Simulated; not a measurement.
Computed with DFT PBE, scalar-relativistic, plane waves, PAW. Settings: cutoff 420 eV, Γ-centred meshes spaced at most about 0.3 Å⁻¹, and about 0.25 Å⁻¹ or finer for metals (2π included), Gaussian smearing. Cells run with spin keep no moment; the others have no spin polarisation.

Each guess is relaxed in cell and atoms at zero pressure, on a coarse mesh first where it starts far from rest and then on a converged one. The steps can't lower the symmetry of the start, but it can rise. Energies are static (0 K, no zero-point motion).

Two unrelaxed guesses for SrGe₂Mo₂:

A.

```
CELL_PARAMETERS angstrom
4.65571 0.00000 0.00000
0.00000 4.65571 0.00000
0.00000 0.00000 4.90237
ATOMIC_POSITIONS crystal
Sr 0.50000 0.50000 0.00000
Ge 0.50000 0.50000 0.50000
Ge 0.00000 0.00000 0.50000
Mo 0.00000 0.50000 0.50000
Mo 0.50000 0.00000 0.50000
```

B.

```
CELL_PARAMETERS angstrom
4.12661 0.00000 0.00000
-2.06330 3.57375 0.00000
0.00000 0.00000 7.76590
ATOMIC_POSITIONS crystal
Sr 0.00000 0.00000 0.00000
Ge 0.66667 0.33333 0.50000
Ge 0.33333 0.66667 0.50000
Mo 0.00000 0.00000 0.31543
Mo 0.00000 0.00000 0.68457
```

Problem. Where do they end, and which end is lower?

Solution. A ends lower, by 0.41 eV/atom. A: P4/mmm at 21.3 Å³/atom → P4/mmm at 29.4 Å³/atom; B: P6/mmm at 22.9 Å³/atom → P6/mmm at 32.3 Å³/atom. Counting Ge atoms around Mo and Sr (those within 1.25 times the shortest such distance or 1.15 times the sum of covalent radii, 1.27 where that leaves under three; the shortest distance is added where it exceeds 1.18 times the sum of covalent radii), the end of A has Sr 2, Mo 4 and the end of B has Sr 12 from 5.2 Å, Mo 6. End of A. Conventional cell: a = 4.915 Å, c = 6.083 Å. Sr is surrounded by 2 Ge at 3.04 Å; Ge on its first site is surrounded by 4 Mo at 2.46 Å and 2 Sr at 3.04 Å; around Mo lie 4 Ge at 2.46 Å; 1 more site not described. End of B. Conventional cell: a = 4.576 Å, c = 8.903 Å. Sr has 2 Mo at 3.41 Å; Ge is surrounded by 3 Ge at 2.64 Å and 6 Mo at 2.84 Å; Mo is surrounded by 1 Mo at 2.09 Å, 6 Ge at 2.84 Å and 1 Sr at 3.41 Å.

Ends held by symmetry can be saddle points. Neither end is the lowest form computed: that has space group P4/mmm (No. 123) and lies 0.47 eV/atom below the better end. Even the lowest of the cells shown lies +0.54 eV/atom against the elements. Some structure types and database cells were kept out of the candidates from the start, so a known form may be missing.
